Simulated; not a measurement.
# InP: the cost of one run

Method: DFT PBE, plane waves, PAW, scalar-relativistic, no spin polarisation.

**1. Starting point**

The cell holds 16 atoms (In8P8): a = 7.016 Å, b = 8.305 Å, c = 7.161 Å, α = 90.65°, β = 70.26°, γ = 91.55°.

As a file:

```xyz
16
Lattice="-2.9073 5.7520 2.7718 5.9111 -0.0965 5.8330 2.8999 5.8411 -2.9573" Properties=species:S:1:pos:R:3 pbc="T T T"
In    5.6492   -0.0105    5.6096
In    3.1071   11.2586    2.7169
P     2.9249    5.5846    2.8890
In    5.9703    8.4721    2.7265
In    0.3125    5.9016    0.0312
In    2.5568    8.6587   -0.2224
In   -0.1405    8.5781    2.5785
In    5.9648    3.0436    2.9931
P     1.5512    1.3415    1.4475
P     4.2178    1.4092    4.2288
P     4.4629    7.2340    4.1323
In    4.3567    4.0130    7.2018
P     1.6065    7.0101    1.4670
P     1.3250    4.1868    4.1316
P     4.3423    4.1250    1.3094
P     7.1131    4.2652    4.1881
```

**2. Dynamics**

input.yaml

```yaml
crystal:
  lattice:
    - [-2.90727, 5.752001, 2.771761]
    - [5.911113, -0.096462, 5.833019]
    - [2.89991, 5.841103, -2.957325]
  atoms:
    - { symbol: In, position: [0.010266, 0.958811, 0.003924] }
    - { symbol: In, position: [0.959987, 0.511828, 0.990581] }
    - { symbol: P, position: [0.493759, 0.503079, 0.478161] }
    - { symbol: In, position: [0.470248, 0.750841, 0.999747] }
    - { symbol: In, position: [0.492976, 0.037524, 0.525517] }
    - { symbol: In, position: [0.518922, 0.20953, 0.974828] }
    - { symbol: In, position: [0.992367, 0.22146, 0.495004] }
    - { symbol: In, position: [0.01871, 0.76549, 0.515289] }
    - { symbol: P, position: [0.112388, 0.257236, 0.123239] }
    - { symbol: P, position: [0.135429, 0.721364, 0.119809] }
    - { symbol: P, position: [0.61616, 0.742126, 0.643963] }
    - { symbol: In, position: [0.615234, 0.991765, 0.097553] }
    - { symbol: P, position: [0.606053, 0.271666, 0.607818] }
    - { symbol: P, position: [0.619166, 0.472324, 0.114859] }
    - { symbol: P, position: [0.103819, 0.485425, 0.61199] }
    - { symbol: P, position: [0.132873, 0.966824, 0.615327] }
kpoints:
  mp_grid: { grid: [2, 2, 2] }
magnetization:
  spin_polarized: false
scf:
  occupations: { method: fermi_dirac, width: 0.05 }
hamiltonian:
  pseudopotentials: { kind: paw }
  xc: pbe
basis:
  ecutwfc: 420
md:
  timestep: 1.0
  n_steps: 60
  ensemble: nve
  temperature: 600.0
  initial_velocities: maxwell_boltzmann
  seed: 623679
```

Launch:

```
$ dft run input.yaml --threads 2 --pin off --max-ram 2560MiB --backend cpu --events-out ev --progress --plain --runs-dir out
```

**Question.** How long does this run take on 2 threads of Arm Neoverse V1, shared host, and how much memory does it need?

About 4.8 min, with a peak of 0.98 GiB.
